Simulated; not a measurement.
**BiSe (zincblende structure)**

Level of theory: DFT, PBE, scalar-relativistic, no spin polarisation; plane waves to 420 eV with PAW datasets, Γ-centred 10×10×10 mesh, 0.05 eV Gaussian smearing; PAW files: the program's generated set soft_2.

```cif
data_structure
_symmetry_space_group_name_H-M 'F-43m'
_symmetry_Int_Tables_number 216
_cell_length_a 6.7940
_cell_length_b 6.7940
_cell_length_c 6.7940
_cell_angle_alpha 90.000
_cell_angle_beta 90.000
_cell_angle_gamma 90.000
_cell_volume 313.60
loop_
_atom_site_label
_atom_site_type_symbol
_atom_site_symmetry_multiplicity
_atom_site_Wyckoff_symbol
_atom_site_fract_x
_atom_site_fract_y
_atom_site_fract_z
_atom_site_occupancy
Bi1 Bi 4 a 0.00000 0.00000 0.00000 1
Se1 Se 4 d 0.25000 0.25000 0.75000 1
```

The start was a prototype's sites filled with these elements. The Crystallography Open Database lists the compound in space group Fm-3m (rock salt), so this is a trial structure.

The cell is relaxed to zero pressure at this level.

The run used a cell of 2 atoms; the mesh refers to it.

```json
{
 "Volume": "39.20 Å³/atom",
 "Band gap": "zero (metallic)",
 "Density of states at the Fermi level": "0.83 states/(eV·atom)",
 "Bader charges": "Bi 0.67; Se -0.67 e",
 "Formation energy from the elements (0 K, uncorrected)": "0.05 eV/atom (unstable against the elements)",
 "Bulk modulus (Birch–Murnaghan)": "36 GPa",
 "Pressure derivative B0′": "4.8"
}
```

With 31 valence electrons in the calculation's cell and no magnetic order, the bands, two electrons each, can't all be full or empty: band theory demands a metal.

Spin–orbit coupling, which matters for such heavy elements, is left out. Spin polarisation wasn't tried.

Run times: 8 of the runs behind this (PBE single point; inputs of 2 atoms) took 3.5 to 28 s of wall time each (median 4.1 s), on 2 threads of Arm Neoverse V1. Launch command: `dft run input.yaml --threads 2 --pin off --max-ram 2662MiB --backend cpu --events-out ev --progress --plain --runs-dir out`. The hosts were shared, so the times are rough. The program was a development build.
